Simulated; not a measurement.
Level of theory: DFT PBE, scalar-relativistic, plane waves, PAW. All cells share a 420 eV cutoff and Γ-centred k meshes spaced at most about 0.3 Å⁻¹ (about 0.25 or finer for metals, 2π included). No spin polarisation in the final relaxations.

All energies are static (0 K, no zero-point motion).

Two forms of LiTi2O4 were relaxed alike.

A.

Space group P4/mmm (No. 123). a = 7.220 Å, b = 7.220 Å, c = 2.841 Å, α = 90.00°, β = 90.00°, γ = 90.00°
| atom | site | symmetry | x | y | z |
| --- | --- | --- | --- | --- | --- |
| Li | 1c | 4/mmm | 0.5000 | 0.5000 | 0.0000 |
| Ti | 2f | mmm. | 0.0000 | 0.5000 | 0.0000 |
| O | 4m | m2m. | 0.6717 | 0.0000 | 0.5000 |

B.

Space group P6/mmm (No. 191). a = 6.279 Å, b = 6.279 Å, c = 3.442 Å, α = 90.00°, β = 90.00°, γ = 120.00°
```tsv
atom	site	symmetry	x	y	z
Li	1a	6/mmm	0.0000	0.0000	0.0000
Ti	2d	-6m2	0.3333	0.6667	0.5000
O	3g	mmm	0.5000	0.0000	0.5000
O	1b	6/mmm	0.0000	0.0000	0.5000
```

Problem. Which form is favoured at zero pressure, and by what margin per atom?

Solution. B is lower, by 221 meV/atom. A has space group P4/mmm (No. 123), 21.2 Å³/atom and no gap on its mesh; B has space group P6/mmm (No. 191), 16.8 Å³/atom and no gap. Counting O atoms around Li and Ti (those within 1.25 times the shortest such distance or 1.15 times the sum of covalent radii; the shortest distance is added where it is long for a bond), A has Li 16 from 4.1 Å, Ti 4 and B has Li 2, Ti 3. The denser one is the lower, and pressure would at first widen the difference. In A, around Li lie 2 Li at 2.84 Å; Ti has 4 O at 1.89 Å and 2 Ti at 2.84 Å; O is surrounded by 2 Ti at 1.89 Å. In B, around Li lie 2 O at 1.72 Å; Ti is surrounded by 3 O at 1.81 Å; around O on a site of symmetry mmm lie 2 Ti at 1.81 Å; 1 more site not described. Both come from invented guesses. The part of the Crystallography Open Database at hand lists LiTi2O4 in space group No. 227, which no cell shown has.

In such compounds of Ti a zero gap at this level may well be an artefact, since no Hubbard U is applied. In P4/mmm, P6/mmm an odd number of electrons in the primitive cell allows no gap without spin; a larger cell or a magnetic state could open one. Cells relaxed within their symmetry can be saddle points.

Two of the runs behind this (PBE cell relaxation; inputs of 7 atoms) took 48 s of wall time each, on one thread of Intel Xeon Platinum 8488C (Sapphire Rapids). Launch command: `dft run input.yaml --threads 1 --pin off --max-ram 2560MiB --backend cpu --events-out ev --progress --plain --runs-dir out`. The hosts were shared, so the times are rough. The program was a development build.
